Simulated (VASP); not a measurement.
Runs of VASP 6.6.1 on TePd. Symmetry: P-6m2, No. 187, hexagonal system. The conventional cell has a = 4.035 Å, b = 4.035 Å, c = 3.938 Å, α = 90.00°, β = 90.00°, γ = 120.00°. Pd (site symmetry -6m2) is surrounded by 6 Te at 3.05 Å. Around Te (site symmetry -6m2) lie 6 Pd at 3.05 Å. Measurements of this composition are mostly on another form, of space group No. 194.

```csv
task,level,potentials or basis,spin,U,cell,k mesh,cutoff (eV),smearing,gap on the mesh (eV),pressure (GPa),moment (μB),relaxed volume (Å³/atom)
single point,PBEsol+U,"VASP PAW PBE potentials, release 64 (Pd, Te)","collinear, zero start",Pd d U = 5 eV,as given,5 × 5 × 5,520,gaussian 0.05 eV,none,(b),0.00,-
electron localisation function,LDA,"VASP PAW LDA potentials, release 64 (Pd, Te)",off,-,as given,8 × 8 × 7,520,gaussian 0.02 eV,none,-16.1,-,-
single point,PBEsol+U,"VASP PAW PBE potentials, release 64 (Pd, Te)","collinear, zero start",Pd d U = 4 eV,as given,5 × 5 × 5,520,gaussian 0.05 eV,none,-15.0,0.00,-
single point,LDA+U,"VASP PAW LDA potentials, release 64 (Pd, Te)","collinear, ferromagnetic start",Pd d U = 4 eV,as given,5 × 5 × 5,520,gaussian 0.05 eV,none,-16.7,0.00,-
single point,LDA+U,"VASP PAW LDA potentials, release 64 (Pd, Te)","collinear, random start",Pd d U = 6 eV,as given,5 × 5 × 5,520,gaussian 0.05 eV,none,-17.2,0.00,-
relaxation of cell and atoms,r2SCAN+D4,"VASP PAW PBE potentials, release 64 (Pd, Te)",off,-,relaxed,8 × 8 × 7,600,gaussian 0.05 eV,none,0.0,-,(a)
relaxation of cell and atoms,TPSS,"VASP PAW PBE potentials, release 64 (Pd, Te)",off,-,relaxed,8 × 8 × 7,600,gaussian 0.05 eV,none,0.0,-,22.48
```

Q: Estimate the missing entries.

A: (a) 22.35; (b) -15.2.

Caveats: the PAW data sets were made with another functional, which shifts forces and pressure a little (some runs); the U is typed as a test and isn't derived for this compound (some runs); the volume moved by over 15 % at a fixed basis, so the end points are rough (some runs); so large a pressure means that the cell lies far from this level's equilibrium, or that cutoff or potentials fall short (some runs); pairwise dispersion overbinds metals, which lowers pressure and volume (some runs).

A k mesh can miss the band edges, and the runs leave out spin-orbit coupling on Pd, Te.

A gap of «none» marks a metal or a gap under the smearing width.

Not every run made on this cell is shown here.

Cost: 7 timed runs behind this (inputs of 2 atoms) took 13 s to 22 min of wall time each (median 20 s), on one MPI rank of various Intel Xeon processors. Of these: PBEsol+U single point (2 runs), 19 to 20 s each; LDA+U single point (2 runs), 19 to 24 s each; r2SCAN+D4 cell relaxation, 17 min; TPSS cell relaxation, 22 min. Launch command: `mpirun -np 1 vasp_std > vasp.out`. The times give a sense of scale, and aren't a controlled comparison. The hosts were shared with other jobs.
